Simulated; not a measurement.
Method: DFT PBE, scalar-relativistic, plane waves, PAW. All cells share a 420 eV cutoff and Γ-centred k meshes spaced about 0.3 Å⁻¹ or finer (0.25 for metals, 2π included). No spin polarisation.

Relaxed structures of Cs2SnW3, with energies over the first row. Coordination counts all near atoms (those within 1.25 times the shortest distance at each site; a plus sign parts nearer from farther groups; a slash parts the counts of unlike sites).

```tsv
#	form	sites	V (Å³/atom)	coordination	ΔE (meV/atom)
1	P6/mmm	Cs 2e; Sn 1b; W 3g	53.6	Cs 1, Sn 6, W 6	0
2	P-4m2	Cs 2g; Sn 1b; W 1a, 2g	36.1	Cs 4+8, Sn 4+4, W 4/4+4	265
```

A further structure, relaxed alike:

```
Cs Sn W
1.0
     3.24627    0.00000    0.00000
     0.00000    3.24627    0.00000
     0.00000    0.00000   16.10934
Cs Sn W
2 1 3
Direct
  0.00000 0.00000 0.99609
  0.50000 0.50000 0.50234
  0.50000 0.50000 0.19082
  0.00000 0.00000 0.71601
  0.00000 0.00000 0.30881
  0.50000 0.50000 0.78593
```

Question: Place it among the others.

Answer: It falls between rows 1 and 2, 202 meV/atom above row 1, with space group P4mm (No. 99) and 28.3 Å³/atom. Counting all near atoms, this cell has Cs 4+4, Sn 8, W 4/8 and row 1 has Cs 1, Sn 6, W 6. Around Cs on its first site lie 4 Cs at 3.25 Å, 4 Sn at 3.89 Å, 4 W at 4.09 Å, 1 W at 4.51 Å and 4 Cs at 4.59 Å; Cs on its second site has 4 Cs at 3.25 Å, 4 W at 3.87 Å, 4 W at 4.14 Å, 1 W at 4.57 Å and 4 Cs at 4.59 Å; around Sn lie 4 W at 2.98 Å, 4 Sn at 3.25 Å and 4 Cs at 3.89 Å; around W on its first site lie 4 W at 2.56 Å, 4 W at 3.25 Å and 4 Cs at 4.14 Å; 2 more sites not described.

Even the lowest cell shown lies +1.08 eV/atom against the elements' standard structures at this level. These runs have no spin–orbit coupling, which can matter for W. A magnetic state wasn't ruled out in cells without spin, among them P6/mmm, P-4m2. With atoms moved at random, row 1 (by 91 meV/atom) fell into a lower structure. Row 2 and the further cell had no clear such test and can be saddle points. Some structure types and database cells were kept out of the candidates from the start, so a known form may be missing.

Wall time of the runs, where recorded: PBE cell relaxation (3 runs, 6 atoms), 1.9 to 3 min each on one thread; PBE phonon run, 6.8 min on 3 threads. They ran on Arm Neoverse V2. Launch command of the longest: `dft run input.yaml --threads 3 --pin off --max-ram 7680MiB --backend cpu --events-out ev --progress --plain --runs-dir out`. Each time covers all that its run computed. The hosts were shared, and the program was a development build.
